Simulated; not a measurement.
## Calculated coordination and ¹⁷O quadrupole coupling for K3YV2O8

Cell: a diffraction structure from the COD, ions relaxed with PBE at fixed cell.

```yaml
crystal:
  lattice:
    - [5.88890, 0.00000, 0.00000]
    - [-2.94445, 5.09994, 0.00000]
    - [0.00000, 0.00000, 7.62950]
  atoms:
    - { symbol: K, position: [0.66667, 0.33333, 0.31274] }
    - { symbol: K, position: [0.33333, 0.66667, 0.68726] }
    - { symbol: K, position: [0.00000, 0.00000, 0.00000] }
    - { symbol: Y, position: [0.00000, 0.00000, 0.50000] }
    - { symbol: V, position: [0.66667, 0.33333, 0.76082] }
    - { symbol: V, position: [0.33333, 0.66667, 0.23918] }
    - { symbol: O, position: [0.66667, 0.33333, 0.97795] }
    - { symbol: O, position: [0.33333, 0.66667, 0.02205] }
    - { symbol: O, position: [0.34745, 0.17372, 0.67973] }
    - { symbol: O, position: [0.82628, 0.17372, 0.67973] }
    - { symbol: O, position: [0.82628, 0.65255, 0.67973] }
    - { symbol: O, position: [0.17372, 0.34745, 0.32027] }
    - { symbol: O, position: [0.17372, 0.82628, 0.32027] }
    - { symbol: O, position: [0.65255, 0.82628, 0.32027] }
```

Atoms are numbered from 1 in the order listed; like atoms form one site, named after its first atom.

Method: Kohn–Sham DFT, r2SCAN, plane waves and PAW, scalar-relativistic, 500 eV cutoff, Γ-centred 5×5×3 k-points, Fermi–Dirac smearing 0.02 eV.

Q(¹⁷O) = -25.58 mb.

Question: Order the O environments from the weakest to the strongest quadrupole coupling.
A. O9: 1 V at 1.74 Å, 1 Y at 2.24 Å, angle 163°; also 4 K at 2.95–3.24 Å
B. O7: 1 V at 1.66 Å; also 1 K at 2.55 Å

Answer: B (0.268 MHz, η = 0.00), A (1.16 MHz, η = 0.89).

An axis of threefold or higher order runs through O7, so V_zz lies along it and η is zero. Like point charges on the first shell alone (each adding as 1/d³) would give the same order.

The largest force is 0.5 eV/Å, so the atoms aren't at the calculated equilibrium and relaxing them would move these values. Without spin–orbit coupling (the program notes it for Y) the gradients can shift by some per cent, and by up to a factor of two, as the program warns.

The run behind this (14 atoms in its input) took 21 s of wall time on one thread of Intel Xeon 6975P-C (Granite Rapids). Launch command: `dft run input.yaml --threads 1 --pin off --max-ram 2560MiB --backend cpu --events-out ev --progress --plain --runs-dir out`. The host was shared with other jobs. The program was a development build.
